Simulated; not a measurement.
The calculation used DFT PBE, scalar-relativistic, plane waves, PAW. Settings: cutoff 420 eV, Γ-centred meshes spaced at most about 0.3 Å⁻¹, and about 0.25 Å⁻¹ or finer for metals (2π included), Gaussian smearing. No spin polarisation.

Each guess is relaxed in cell and atoms at zero pressure, on a coarse mesh first where it starts far from rest and then on a converged one. The steps can't lower the symmetry of the start, but it can rise. Energies are static (0 K, no zero-point motion).

Two unrelaxed guesses for Y3AlN4:

A.

```xyz
8
Lattice="3.5637 0.0000 0.0000 0.0000 3.5637 0.0000 0.0000 0.0000 10.0796" Properties=species:S:1:pos:R:3 pbc="T T T"
Y     0.0000    0.0000    0.0000
Y     1.7818    1.7818    2.5199
Y     1.7818    1.7818    7.5597
Al    0.0000    0.0000    5.0398
N     0.0000    0.0000    2.5199
N     1.7818    1.7818    5.0398
N     0.0000    0.0000    7.5597
N     1.7818    1.7818    0.0000
```

B.

```xyz
8
Lattice="5.0398 0.0000 0.0000 0.0000 5.0398 0.0000 0.0000 0.0000 5.0398" Properties=species:S:1:pos:R:3 pbc="T T T"
Y     0.0000    0.0000    2.5199
Y     2.5199    0.0000    0.0000
Y     0.0000    2.5199    0.0000
Al    2.5199    2.5199    2.5199
N     2.5199    2.5199    0.0000
N     0.0000    2.5199    2.5199
N     2.5199    0.0000    2.5199
N     0.0000    0.0000    0.0000
```

Question: Which guess leads to the lower structure, and by how much?

Answer: A ends lower, by 60 meV/atom. A: P4/mmm at 16.0 Å³/atom → P4/mmm at 13.6 Å³/atom; B: Pm-3m at 16.0 Å³/atom → Pm-3m at 13.7 Å³/atom. Counting N atoms around Al and Y (those within 1.25 times the shortest such distance or 1.15 times the sum of covalent radii; a plus sign parts nearer from farther groups; the shortest distance is added where it is long for a bond; a slash parts the counts of unlike sites), the end of A has Y 1+5/6, Al 2+4 and the end of B has Y 6, Al 6 from 2.4 Å. End of A. Conventional cell: a = 3.407 Å, c = 9.365 Å. Y on a site of symmetry 4mm is surrounded by 1 N at 2.19 Å, 5 N at 2.41–2.49 Å and 4 Al at 3.25 Å; Al is surrounded by 2 N at 2.11 Å, 4 N at 2.41 Å and 8 Y at 3.25 Å; around N on a site of symmetry 4mm lie 1 Al at 2.11 Å, 4 Y at 2.41 Å and 1 Y at 2.57 Å; 3 more sites not described. End of B. Conventional cell: a = 4.780 Å. Y has 6 N at 2.39 Å, 4 Al at 3.38 Å and 8 Y at 3.38 Å; Al has 6 N at 2.39 Å and 12 Y at 3.38 Å; N on a site of symmetry 4/mmm is surrounded by 2 Al at 2.39 Å and 4 Y at 2.39 Å; 1 more site not described.

Ends held by symmetry can be saddle points. Neither end is the lowest form computed: that has Y and Al ordered on rock salt sites, space group Fmm2 (No. 42) and lies 44 meV/atom below the better end. Some structure types and database cells were kept out of the candidates from the start, so a known form may be missing.
